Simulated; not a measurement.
All numbers below come from DFT PBE, scalar-relativistic, plane waves, PAW. All cells share a 420 eV cutoff and Γ-centred k meshes spaced at most about 0.3 Å⁻¹ (2π included). No spin polarisation.

Temperature and zero-point effects are left out.

Compare these two cells of ScAl2N3, each relaxed at this level.

A.

```
CELL_PARAMETERS angstrom
3.21569 0.00000 0.00000
-1.60785 2.78487 0.00000
0.00000 0.00000 8.00225
ATOMIC_POSITIONS crystal
Sc 0.33333 0.66667 0.66704
Al 0.00000 0.00000 0.00810
Al 0.66667 0.33333 0.32240
N 0.66667 0.33333 0.08339
N 0.33333 0.66667 0.39881
N 0.00000 0.00000 0.77026
```

B.

```
CELL_PARAMETERS angstrom
2.99644 0.00000 0.00000
-1.49822 2.59499 0.00000
0.00000 0.00000 7.30746
ATOMIC_POSITIONS crystal
Sc 0.00000 0.00000 0.00000
Al 0.66667 0.33333 0.33953
Al 0.33333 0.66667 0.66047
N 0.33333 0.66667 0.18399
N 0.00000 0.00000 0.50000
N 0.66667 0.33333 0.81601
```

Problem. Which is lower in energy, and by how much?

Solution. B is lower, by 9 meV/atom. A has Sc and Al ordered on zinc blende sites, space group P3m1 (No. 156), 11.9 Å³/atom and a gap of 2.94 eV on its mesh; B has Sc and Al ordered on rock salt sites, space group P-3m1 (No. 164), 9.5 Å³/atom and a gap of 1.07 eV. Counting N atoms around Al and Sc (those within 1.25 times the shortest such distance or 1.15 times the sum of covalent radii), A has Sc 4, Al 4 and B has Sc 6, Al 6. The denser one is the lower, and pressure would at first widen the difference. Both come from invented guesses. Shaken at random and relaxed again, B came back. The lowest form computed isn't among them: it has Sc and Al ordered on wurtzite sites, space group Cmc2_1 (No. 36), 11.7 Å³/atom and lies 88 meV/atom below the best shown.

Kohn–Sham gaps at this level usually fall short of measured ones. Cells without such a test can be saddle points. Some candidate types were left out of the draw beforehand, so a known form may be missing.
